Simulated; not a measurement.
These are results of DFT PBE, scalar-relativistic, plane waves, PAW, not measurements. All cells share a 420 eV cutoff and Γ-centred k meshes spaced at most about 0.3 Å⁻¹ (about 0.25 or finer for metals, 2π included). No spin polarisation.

Temperature and zero-point effects are left out.

Question: Which of these relaxed structures of Zn5S2O3 is the lowest in energy?
A.

```cif
data_structure
_symmetry_space_group_name_H-M 'R-3m:H'
_symmetry_Int_Tables_number 166
_cell_length_a 3.3014
_cell_length_b 3.3014
_cell_length_c 39.9554
_cell_angle_alpha 90.000
_cell_angle_beta 90.000
_cell_angle_gamma 120.000
_cell_volume 377.15
loop_
_atom_site_label
_atom_site_type_symbol
_atom_site_symmetry_multiplicity
_atom_site_Wyckoff_symbol
_atom_site_fract_x
_atom_site_fract_y
_atom_site_fract_z
_atom_site_occupancy
Zn1 Zn 6 c 0.66667 0.33333 0.02926 1
Zn2 Zn 6 c 0.00000 0.00000 0.08868 1
Zn3 Zn 3 b 0.33333 0.66667 0.16667 1
S1 S 6 c 0.66667 0.33333 0.12780 1
O1 O 6 c 0.33333 0.66667 0.05900 1
O2 O 3 a 0.00000 0.00000 0.00000 1
```

B.

```cif
data_structure
_symmetry_space_group_name_H-M 'I4/mmm'
_symmetry_Int_Tables_number 139
_cell_length_a 3.4004
_cell_length_b 3.4004
_cell_length_c 22.3991
_cell_angle_alpha 90.000
_cell_angle_beta 90.000
_cell_angle_gamma 90.000
_cell_volume 259.00
loop_
_atom_site_label
_atom_site_type_symbol
_atom_site_symmetry_multiplicity
_atom_site_Wyckoff_symbol
_atom_site_fract_x
_atom_site_fract_y
_atom_site_fract_z
_atom_site_occupancy
Zn1 Zn 4 e 0.50000 0.50000 0.09999 1
Zn2 Zn 4 e 0.00000 0.00000 0.20961 1
Zn3 Zn 2 a 0.00000 0.00000 0.00000 1
S1 S 4 e 0.50000 0.50000 0.39565 1
O1 O 4 e 0.50000 0.50000 0.20320 1
O2 O 2 b 0.50000 0.50000 0.00000 1
```

C.

```cif
data_structure
_symmetry_space_group_name_H-M 'I4/mmm'
_symmetry_Int_Tables_number 139
_cell_length_a 3.4137
_cell_length_b 3.4137
_cell_length_c 23.6093
_cell_angle_alpha 90.000
_cell_angle_beta 90.000
_cell_angle_gamma 90.000
_cell_volume 275.13
loop_
_atom_site_label
_atom_site_type_symbol
_atom_site_symmetry_multiplicity
_atom_site_Wyckoff_symbol
_atom_site_fract_x
_atom_site_fract_y
_atom_site_fract_z
_atom_site_occupancy
Zn1 Zn 4 e 0.50000 0.50000 0.41728 1
Zn2 Zn 2 b 0.50000 0.50000 0.00000 1
Zn3 Zn 4 e 0.50000 0.50000 0.16788 1
S1 S 4 e 0.00000 0.00000 0.18365 1
O1 O 2 a 0.00000 0.00000 0.00000 1
O2 O 4 e 0.50000 0.50000 0.08237 1
```

Answer: C. The next of these, A, lies 55 meV/atom higher. Forms: C I4/mmm; A R-3m; B I4/mmm. Counting O or S atoms around Zn (for each partner element, those within 1.25 times its shortest distance or 1.15 times the sum of covalent radii, where it is the nearest in units of that sum or under 1.3; a plus sign parts groups by distance over the sum of covalent radii; the shortest distance is added where it exceeds 1.18 times the sum of covalent radii; a slash parts the counts of unlike sites): C has Zn 5/2+4; A has Zn 6/6 from 2.2 Å; B has Zn 2+4/6. All come from invented guesses.

Weakly bound directions are ill-defined at this level, which has no dispersion term (I4/mmm at 13.8 Å³/atom), and this can change margins and order among such cells. Cells relaxed within their symmetry can be saddle points. Some candidate types were left out of the draw beforehand, so a known form may be missing.
